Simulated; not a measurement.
These are results of an electronic-structure code, DFT PBE, scalar-relativistic, plane waves, PAW, not measurements. All cells share a 420 eV cutoff and Γ-centred k meshes spaced at most about 0.3 Å⁻¹ (about 0.25 or finer for metals, 2π included). Spin is collinear in cells that carry moments; the others ran without spin or lost their moments.

Each guess is relaxed in cell and atoms at zero pressure, on a coarse mesh first where it starts far from rest and then on a converged one. The steps can't lower the symmetry of the start, but it can rise. Energies are static (0 K, no zero-point motion).

Two unrelaxed guesses for MoH3:

Guess 1.

```xyz
4
Lattice="0.0000 3.0183 3.0183 3.0183 0.0000 3.0183 3.0183 3.0183 0.0000" Properties=species:S:1:pos:R:3 pbc="T T T"
H     1.5092    1.5092    1.5092
H     4.5275    4.5275    4.5275
H     3.0183    3.0183    3.0183
Mo    0.0000    0.0000    0.0000
```

Guess 2.

```xyz
8
Lattice="4.4883 0.0000 0.0000 0.0000 4.4883 0.0000 0.0000 0.0000 4.4883" Properties=species:S:1:pos:R:3 pbc="T T T"
H     2.2442    1.1221    0.0000
H     2.2442    3.3662    0.0000
H     1.1221    0.0000    2.2442
H     3.3662    0.0000    2.2442
H     0.0000    2.2442    1.1221
H     0.0000    2.2442    3.3662
Mo    2.2442    2.2442    2.2442
Mo    0.0000    0.0000    0.0000
```

Question: Do they relax into the same structure? If not, which is lower?

Answer: No. Guess 2 ends lower, by 48 meV/atom. Guess 1: Fm-3m at 13.7 Å³/atom → Fm-3m (BiF3 (D0_3) type) at 5.8 Å³/atom; Guess 2: Pm-3n at 11.3 Å³/atom → Pm-3n (A15 type) at 6.0 Å³/atom. Counting H atoms around Mo (those within 1.25 times the shortest such distance or 1.15 times the sum of covalent radii; a plus sign parts nearer from farther groups), the end of guess 1 has Mo 8+6 and the end of guess 2 has Mo 12. End of guess 1. Conventional cell: a = 4.517 Å. H on a site of symmetry -43m is surrounded by 4 H at 1.96 Å, 4 Mo at 1.96 Å and 6 H at 2.26 Å; around H on a site of symmetry m-3m lie 8 H at 1.96 Å and 6 Mo at 2.26 Å; Mo is surrounded by 8 H at 1.96 Å and 6 H at 2.26 Å. End of guess 2. Conventional cell: a = 3.633 Å. H is surrounded by 2 H at 1.82 Å, 4 Mo at 2.03 Å and 8 H at 2.22 Å; Mo is surrounded by 12 H at 2.03 Å.

Ends held by symmetry can be saddle points. Neither end is the lowest form computed: that has space group I-4m2 (No. 119) and lies 235 meV/atom below the better end. Even the lowest of the cells shown lies +0.36 eV/atom against the elements. With hydrogen, zero-point motion can shift such differences by 10 meV/atom or more. The magnetic state reached may not be the lowest. Some types were kept out of the candidates beforehand, so the set may lack a known form.
